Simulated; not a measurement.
Stability checks on a candidate for RbSb2

The cell was found from a structure generator's guess, not taken from experiment.

Method: DFT PBE, scalar-relativistic, plane waves, PAW. Settings of the last relaxation (3-atom cell): 420 eV, 10×10×8 k points, Gaussian smearing of 0.10 eV, no spin polarisation.

```xyz
3
Lattice="4.3501 0.0000 0.0000 0.0000 4.3501 0.0000 0.0000 0.0000 6.3472" Properties=species:S:1:pos:R:3 pbc="T T T"
Rb    0.0000    0.0000    3.1736
Sb    2.1751    0.0000    0.0000
Sb    0.0000    2.1751    0.0000
```

Formation energies are uncorrected and refer to the elements' standard structures at the same level.

Question: These tests were run: energy against the elements; phonons on a 2×2×1 q mesh. What do they show?

Answer:

```tsv
test	result
energy against the elements	−0.20 eV/atom
phonons on a 2×2×1 q mesh	imaginary modes down to 73i cm⁻¹
```

It fails one test: phonons on a 2×2×1 q mesh. So it isn't even a local minimum.

Spin–orbit coupling, which can matter for Sb, is left out. The run for the phonons used a 10×10×8 k mesh and Fermi–Dirac smearing of 0.15 eV.

Wall-clock times, where recorded: PBE single point (3 atoms), 2.1 s; PBE cell relaxation (2 runs, 3 atoms), 26 to 60 s each; PBE phonon run, 12 min. They ran on one thread of Intel Xeon at 2.7 GHz. This isn't a like-for-like benchmark. The hosts were shared with other jobs. The program was a development build.
